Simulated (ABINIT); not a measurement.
# TePt (F-43m) in ABINIT: a series of runs

The runs below take TePt through band structure, with LDA, PBEsol, BLYP, AM05.

Program: ABINIT 10.8.3 (patched build). These are calculated values, not measurements. Logs are shortened: lines on timing, memory, paths and dates and some standing lists are left out, and cuts for length are marked. The log counts tension as positive stress, the text compression.

### Step 1. The structure

The structure is cubic, space group F-43m (No. 216). The conventional cell has a = 6.490 Å, b = 6.490 Å, c = 6.490 Å, α = 90.00°, β = 90.00°, γ = 90.00°. Pt (site symmetry -43m) is surrounded by 4 Te at 2.81 Å. Te (site symmetry -43m) is surrounded by 4 Pt at 2.81 Å.

Measurements of this composition are mostly on another form, of space group No. 166.

### Step 2. Band structure, LDA

The input, run.abi:

```
# Datasets: ground state, then fixed potential
ndtset 2

# Pseudopotentials
pp_dirpath "./"
pseudos "Pt.GGA_PBE-JTH.xml, Te.GGA_PBE-JTH.xml"

# Structure
acell 3*1.0
rprim
     0.0000000000     6.1322416823     6.1322416823
     6.1322416823     0.0000000000     6.1322416823
     6.1322416823     6.1322416823     0.0000000000
ntypat 2
znucl 78 52
natom 2
typat 1 2
xred
     0.0000000000     0.0000000000     0.0000000000
     0.2500000000     0.2500000000     0.2500000000

# Plane-wave basis
ecut 19.0
pawecutdg 38.0

# Exchange and correlation
ixc 7

# Bands and occupations
occopt 3
tsmear 0.05 eV

# SCF cycle
nstep 100

# Output
iomode 3
prtwf 0
prteig 0
prtebands 0
enunit 1
prtden1 1

# Dataset 1
kptopt1 1
ngkpt1 7 7 7
nshiftk1 1
shiftk1 0.0 0.0 0.0
nband1 12
tolvrs1 1.0e-9

# Dataset 2: bands along G-X-W-K-G-L-U-W-L-K
iscf2 -2
getden2 1
nband2 18
nbdbuf2 4
tolwfr2 1.0e-11
kptopt2 -9
ndivsm2 5
prteig2 1
kptbounds2
     0.0000000000     0.0000000000     0.0000000000
     0.5000000000     0.0000000000     0.5000000000
     0.5000000000     0.2500000000     0.7500000000
     0.3750000000     0.3750000000     0.7500000000
     0.0000000000     0.0000000000     0.0000000000
     0.5000000000     0.5000000000     0.5000000000
     0.6250000000     0.2500000000     0.6250000000
     0.5000000000     0.2500000000     0.7500000000
     0.5000000000     0.5000000000     0.5000000000
     0.3750000000     0.3750000000     0.7500000000
```

Potentials or basis: JTH PAW PBE v2.0.

Launch:

```bash
abinit run.abi > log 2>&1
```

run.abo:

```text
.Version 10.8.3 of ABINIT
 DATASET    1 : space group F-4 3 m (#216); Bravais cF (face-center cubic)
================================================================================
 Values of the parameters that define the memory need for DATASET  1.
     intxc =       0    ionmov =       0      iscf =      17    lmnmax =      18
     lnmax =       6     mgfft =      36  mpssoang =       3    mqgrid =    3001
     natom =       2  nloc_mem =       2    nspden =       1   nspinor =       1
    nsppol =       1      nsym =      24    n1xccc =       1    ntypat =       2
    occopt =       3   xclevel =       1
       mpw =        1841          nfft =       46656          nkpt =          20
 PAW method is used; the additional fine FFT grid is defined by:
   mgfftf=        50    nfftf =    125000
================================================================================
================================================================================

 DATASET    2 : space group F-4 3 m (#216); Bravais cF (face-center cubic)
================================================================================
 Values of the parameters that define the memory need for DATASET  2.
     intxc =       0    ionmov =       0      iscf =      -2    lmnmax =      18
     lnmax =       6     mgfft =      36  mpssoang =       3    mqgrid =    3001
     natom =       2  nloc_mem =       2    nspden =       1   nspinor =       1
    nsppol =       1      nsym =      24    n1xccc =       1    ntypat =       2
    occopt =       3   xclevel =       1
       mpw =        1853          nfft =       46656          nkpt =          87
 PAW method is used; the additional fine FFT grid is defined by:
   mgfftf=        50    nfftf =    125000
================================================================================
================================================================================

--------------------------------------------------------------------------------
------------- Echo of variables that govern the present computation ------------
--------------------------------------------------------------------------------
 -outvars: echo values of preprocessed input variables --------
            acell      1.0000000000E+00  1.0000000000E+00  1.0000000000E+00 Bohr
              amu      1.95080000E+02  1.27600000E+02
             ecut      1.90000000E+01 Hartree
           enunit           1
           getden1          0
           getden2          1
             iscf1         17
             iscf2         -2
                       outvar_i_n : Printing only first  50 k-points.
              ixc           7
           jdtset        1    2
                       outvar_i_n : Printing only first  50 k-points.
           kptopt1          1
           kptopt2         -9
         kptrlatt        7    0    0      0    7    0      0    0    7
          kptrlen1     6.07060955E+01
          kptrlen2     3.00000000E+01
            natom           2
            nband1         12
            nband2         18
           nbdbuf1          0
           nbdbuf2          4
           ndtset           2
           ndivsm1          0
           ndivsm2          5
            ngfft          36      36      36
          ngfftdg          50      50      50
             nkpt1         20
             nkpt2         87
            nstep         100
             nsym          24
           ntypat           2
           occopt           3
        pawecutdg      3.80000000E+01 Hartree
        prtebands           0
           prteig1          0
           prteig2          1
            prtwf           0
            rprim      0.0000000000E+00  6.1322416823E+00  6.1322416823E+00
                       6.1322416823E+00  0.0000000000E+00  6.1322416823E+00
                       6.1322416823E+00  6.1322416823E+00  0.0000000000E+00
           shiftk1     0.00000000E+00  0.00000000E+00  0.00000000E+00
           shiftk2     5.00000000E-01  5.00000000E-01  5.00000000E-01
          spgroup         216
           tolvrs1     1.00000000E-09
           tolvrs2     0.00000000E+00
           tolwfr1     0.00000000E+00
           tolwfr2     1.00000000E-11
           tsmear      1.83746611E-03 Hartree
            typat      1  2
           useylm           1
                       outvars : Printing only first  50 k-points.
           xangst      0.0000000000E+00  0.0000000000E+00  0.0000000000E+00
                       1.6225212739E+00  1.6225212739E+00  1.6225212739E+00
            xcart      0.0000000000E+00  0.0000000000E+00  0.0000000000E+00
                       3.0661208412E+00  3.0661208412E+00  3.0661208412E+00
             xred      0.0000000000E+00  0.0000000000E+00  0.0000000000E+00
                       2.5000000000E-01  2.5000000000E-01  2.5000000000E-01
            znucl       78.00000   52.00000

================================================================================

 chkinp: Checking input parameters for consistency, jdtset=   1.

 chkinp: Checking input parameters for consistency, jdtset=   2.
[... 220 lines left out ...]
 R(1)=  0.0000000  6.1322417  6.1322417  G(1)= -0.0815363  0.0815363  0.0815363
 R(2)=  6.1322417  0.0000000  6.1322417  G(2)=  0.0815363 -0.0815363  0.0815363
 R(3)=  6.1322417  6.1322417  0.0000000  G(3)=  0.0815363  0.0815363 -0.0815363
 Unit cell volume ucvol=  4.6119839E+02 bohr^3
 Angles (23,13,12)=  6.00000000E+01  6.00000000E+01  6.00000000E+01 degrees

 Coarse grid specifications (used for wave-functions):

 getcut: wavevector=  0.0000  0.0000  0.0000  ngfft=  36  36  36
         ecut(hartree)=     19.000   => boxcut(ratio)=   2.11556

 Fine grid specifications (used for densities):

 getcut: wavevector=  0.0000  0.0000  0.0000  ngfft=  50  50  50
         ecut(hartree)=     38.000   => boxcut(ratio)=   2.07851
--------------------------------------------------------------------------------

================================================================================
 Non-SCF case, kpt    1 (  0.00000  0.00000  0.00000), residuals and eigenvalues=
  6.88E-12  6.05E-12  6.73E-12  7.36E-12  5.12E-12  4.90E-12  7.93E-12  6.22E-12
  2.72E-12  4.75E-12  4.93E-12  2.71E-12  6.89E-12  5.89E-12  5.30E-12  7.12E-12
  7.21E-06  5.48E-09
 -5.6159E-01 -2.6754E-01 -2.6754E-01 -2.6754E-01 -2.0424E-01 -2.0424E-01
 -1.0372E-01 -6.6898E-02 -6.6898E-02 -6.6898E-02  7.4556E-02  7.4556E-02
  7.4556E-02  1.6056E-01  2.7514E-01  2.7514E-01  2.7525E-01  2.8251E-01
 Non-SCF case, kpt    2 (  0.03571  0.00000  0.03571), residuals and eigenvalues=
  8.91E-12  9.57E-12  2.86E-12  4.71E-12  6.68E-12  9.46E-12  6.77E-12  8.73E-12
  4.66E-12  5.52E-12  9.59E-12  6.11E-12  5.47E-12  9.41E-12  1.24E-06  8.74E-12
  8.53E-06  4.63E-04
[... 584 lines left out ...]
 Non-SCF case, kpt   86 (  0.38889  0.38889  0.72222), residuals and eigenvalues=
  8.94E-12  8.10E-12  7.09E-12  9.61E-12  7.47E-12  3.70E-12  4.94E-12  5.19E-12
  5.37E-12  4.31E-12  8.68E-12  8.29E-12  6.22E-12  5.49E-12  3.16E-11  3.65E-10
  5.71E-07  2.81E-06
 -5.3747E-01 -2.9225E-01 -2.5934E-01 -2.4967E-01 -2.1186E-01 -2.0235E-01
 -1.8746E-01 -1.6793E-01 -1.3855E-01  7.8999E-03  6.2591E-02  1.5677E-01
  1.6748E-01  1.8965E-01  2.7253E-01  3.4428E-01  3.8507E-01  3.9257E-01
 Non-SCF case, kpt   87 (  0.37500  0.37500  0.75000), residuals and eigenvalues=
  8.86E-12  6.58E-12  7.75E-12  5.22E-12  7.46E-12  6.16E-12  7.73E-12  8.87E-12
  7.02E-12  8.28E-12  9.20E-12  9.66E-12  8.63E-12  9.50E-12  4.16E-11  8.22E-10
  1.35E-07  5.78E-07
 -5.3705E-01 -2.9418E-01 -2.5691E-01 -2.4849E-01 -2.1165E-01 -2.0176E-01
 -1.8889E-01 -1.6860E-01 -1.4257E-01  8.0632E-03  5.6969E-02  1.6100E-01
  1.7587E-01  1.9101E-01  2.7803E-01  3.5196E-01  3.8306E-01  3.9245E-01

--- !ResultsGS
iteration_state: {dtset: 2, }
comment   : Summary of ground state results
lattice_vectors:
- [  0.0000000,   6.1322417,   6.1322417, ]
- [  6.1322417,   0.0000000,   6.1322417, ]
- [  6.1322417,   6.1322417,   0.0000000, ]
lattice_lengths: [   8.67230,    8.67230,    8.67230, ]
lattice_angles: [ 60.000,  60.000,  60.000, ] # degrees, (23, 13, 12)
lattice_volume:   4.6119839E+02
convergence: {deltae:  0.000E+00, res2:  0.000E+00, residm:  9.996E-12, diffor:  0.000E+00, }
etotal    :  -3.55774808E+01
entropy   :   0.00000000E+00
fermie    :  -1.30987710E-01
cartesian_stress_tensor: null
pressure_GPa: null
xred      :
- [  0.0000E+00,   0.0000E+00,   0.0000E+00, Pt]
- [  2.5000E-01,   2.5000E-01,   2.5000E-01, Te]
cartesian_forces: null
force_length_stats: {min: null, max: null, mean: null, }
...

 Integrated electronic density in atomic spheres:
 ------------------------------------------------
 Atom  Sphere_radius  Integrated_density
    1        2.51622          8.39453766
    2        2.31107          2.99949042

================================================================================

 ----iterations are completed or convergence reached----

 Mean square residual over all n,k,spin=   70.600E-13; max=  99.964E-13
 reduced coordinates (array xred) for    2 atoms
       0.000000000000      0.000000000000      0.000000000000
       0.250000000000      0.250000000000      0.250000000000

 cartesian coordinates (angstrom) at end:
    1      0.00000000000000     0.00000000000000     0.00000000000000
    2      1.62252127391058     1.62252127391058     1.62252127391058
 length scales=  1.000000000000  1.000000000000  1.000000000000 bohr
              =  0.529177210544  0.529177210544  0.529177210544 angstroms
 Eigenvalues (   eV  ) for nkpt=  87  k points:
 kpt#   1, nband= 18, wtk=  1.00000, kpt=  0.0000  0.0000  0.0000 (reduced coord)
 -15.28161   -7.28002   -7.28002   -7.28002   -5.55754   -5.55754   -2.82225   -1.82038
  -1.82038   -1.82038    2.02876    2.02876    2.02876    4.36917    7.48702    7.48702
   7.48980    7.68749
 kpt#   2, nband= 18, wtk=  1.00000, kpt=  0.0357  0.0000  0.0357 (reduced coord)
 -15.27399   -7.29638   -7.27478   -7.27478   -5.56246   -5.55516   -2.87895   -1.86489
  -1.86489   -1.74188    1.92470    2.08000    2.08000    4.51600    6.94519    7.52749
   7.53057    7.89112
 kpt#   3, nband= 18, wtk=  1.00000, kpt=  0.0714  0.0000  0.0714 (reduced coord)
 -15.25139   -7.34386   -7.25917   -7.25917   -5.57688   -5.54813   -3.01565   -1.99119
  -1.99119   -1.54329    1.67313    2.22702    2.22702    4.89037    6.33136    7.64799
   7.64872    7.68914
 kpt#   4, nband= 18, wtk=  1.00000, kpt=  0.1071  0.0000  0.1071 (reduced coord)
 -15.21461   -7.41812   -7.23319   -7.23319   -5.59952   -5.53677   -3.18821   -2.18158
  -2.18158   -1.27880    1.36817    2.45379    2.45379    5.32314    5.85697    7.68535
   7.84634    7.84639
 kpt#   5, nband= 18, wtk=  1.00000, kpt=  0.1429  0.0000  0.1429 (reduced coord)
[... 317 lines left out ...]
  -3.50875    0.06277    1.90785    3.94617    3.99368    5.61268    7.34753    8.17728
   9.94765   10.76388
 kpt#  85, nband= 18, wtk=  1.00000, kpt=  0.4028  0.4028  0.6944 (reduced coord)
 -14.64422   -7.90804   -7.11253   -6.83507   -5.74649   -5.51505   -5.11412   -4.45839
  -3.64383    0.17233    1.81813    4.06697    4.28521    5.34776    7.34706    8.81975
  10.24091   10.80419
 kpt#  86, nband= 18, wtk=  1.00000, kpt=  0.3889  0.3889  0.7222 (reduced coord)
 -14.62525   -7.95245   -7.05690   -6.79374   -5.76503   -5.50625   -5.10095   -4.56974
  -3.77024    0.21497    1.70318    4.26583    4.55734    5.16069    7.41604    9.36837
  10.47827   10.68227
 kpt#  87, nband= 18, wtk=  1.00000, kpt=  0.3750  0.3750  0.7500 (reduced coord)
 -14.61400   -8.00505   -6.99081   -6.76171   -5.75917   -5.49027   -5.13998   -4.58787
  -3.87954    0.21941    1.55021    4.38106    4.78572    5.19756    7.56566    9.57744
  10.42358   10.67915

== END DATASET(S) ==============================================================
================================================================================

 -outvars: echo values of variables after computation  --------
            acell      1.0000000000E+00  1.0000000000E+00  1.0000000000E+00 Bohr
           etotal1    -3.5577480772E+01
            fcart1    -0.0000000000E+00 -0.0000000000E+00 -0.0000000000E+00
                      -0.0000000000E+00 -0.0000000000E+00 -0.0000000000E+00
            rprim      0.0000000000E+00  6.1322416823E+00  6.1322416823E+00
                       6.1322416823E+00  0.0000000000E+00  6.1322416823E+00
                       6.1322416823E+00  6.1322416823E+00  0.0000000000E+00
           strten1     4.7128811091E-04  4.7128811091E-04  4.7128811091E-04
                       0.0000000000E+00  0.0000000000E+00  0.0000000000E+00
           xangst      0.0000000000E+00  0.0000000000E+00  0.0000000000E+00
                       1.6225212739E+00  1.6225212739E+00  1.6225212739E+00
             xred      0.0000000000E+00  0.0000000000E+00  0.0000000000E+00
                       2.5000000000E-01  2.5000000000E-01  2.5000000000E-01
 Calculation completed.
```

It took 83 s on 1 thread of Arm Neoverse V2, shared host; peak memory 0.13 GiB.

Results:

| Property | Result |
| --- | --- |
| Free energy | -968.1126 eV |
| Pressure | -13.9 GPa |
| Band gap on the k mesh | none (metal or under the smearing width) |
| Valence electrons inside the program's atomic spheres | Pt 8.39; Te 3.00 |

Levels at the corners of the path, in eV from the Fermi level:
```csv
point,band 6,band 7,band 8,band 9,band 10,band 11
Γ,-1.99,0.74,1.74,1.74,1.74,5.59
X,-1.88,-1.80,-0.83,-0.83,3.66,3.83
W,-1.82,-1.56,-1.42,-0.38,4.47,5.70
K,-1.93,-1.58,-1.02,-0.32,3.78,5.11
Γ,-1.99,0.74,1.74,1.74,1.74,5.59
L,-1.93,-1.82,0.59,0.59,2.18,6.47
U,-1.93,-1.58,-1.02,-0.32,3.78,5.11
W,-1.82,-1.56,-1.42,-0.38,4.47,5.70
L,-1.93,-1.82,0.59,0.59,2.18,6.47
K,-1.93,-1.58,-1.02,-0.32,3.78,5.11
```

Caveat: the PAW data sets were made with another functional, which shifts forces and pressure a little; spin-orbit coupling is left out, which moves the levels of the heavy elements.

(Part 1 of 2 ends here.)
